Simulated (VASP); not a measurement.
Here is a VASP 6.6.1 calculation.

File POSCAR:

```
Cr
1.0
    2.3386903703      0.0000000000      0.0000000000
    0.0000000000      2.3386903703      0.0000000000
    0.0000000000      0.0000000000      2.3386903703
Cr
1
Direct
    0.0000000000      0.0000000000      0.0000000000
```

File INCAR.step1:

```
SYSTEM = Cr
PREC = Accurate
ENCUT = 520
EDIFF = 1E-5
ISMEAR = -1
SIGMA = 0.1
LREAL = .False.
LASPH = .True.
NELM = 80
ALGO = Normal
ISIF = 2
LWAVE = .True.
NBANDS = 12
GGA = PE
```

INCAR.step2

```
SYSTEM = Cr
PREC = Accurate
ENCUT = 520
EDIFF = 1E-6
ISMEAR = -1
SIGMA = 0.1
LREAL = .False.
LASPH = .True.
NELM = 80
ALGO = Normal
ISIF = 2
LWAVE = .False.
LCHARG = .True.
GGA = PE
LHFCALC = .True.
HFSCREEN = 0.2079
PRECFOCK = Normal
LELF = .True.
LVHAR = .True.
NBANDS = 12
ISTART = 1
```

The input KPOINTS:

```
Automatic mesh
0
Gamma
  7 7 7
  0 0 0
```

Potentials or basis: VASP PAW PBE potentials, release 64 (Cr_pv).

Launch:

```sh
$ cat potpaw_PBE.64/Cr_pv/POTCAR > POTCAR
$ cp INCAR.step1 INCAR
$ mpirun -np 1 vasp_std > vasp.out
$ cp INCAR.step2 INCAR
$ mpirun -np 1 vasp_std > vasp.out
```

Q: Estimate the pressure.

A: 1.0 GPa.

Q: What does it give for the band gap on the k mesh?

A: None (metal or under the smearing width).

Caveat: the k mesh is coarse (spacing up to 0.38 Å⁻¹), so the values aren't converged, least of all with exact exchange; the PAW data sets were made with another functional, which shifts forces and pressure a little; the run has no spin polarisation. Spin polarisation is off, so any magnetic state and its effect on volume and gap are missing.

Run time: the HSE06 single point behind this needed 33 min on one MPI rank of Intel Xeon Platinum 8375C (Ice Lake). The host was shared, so the time is rough.
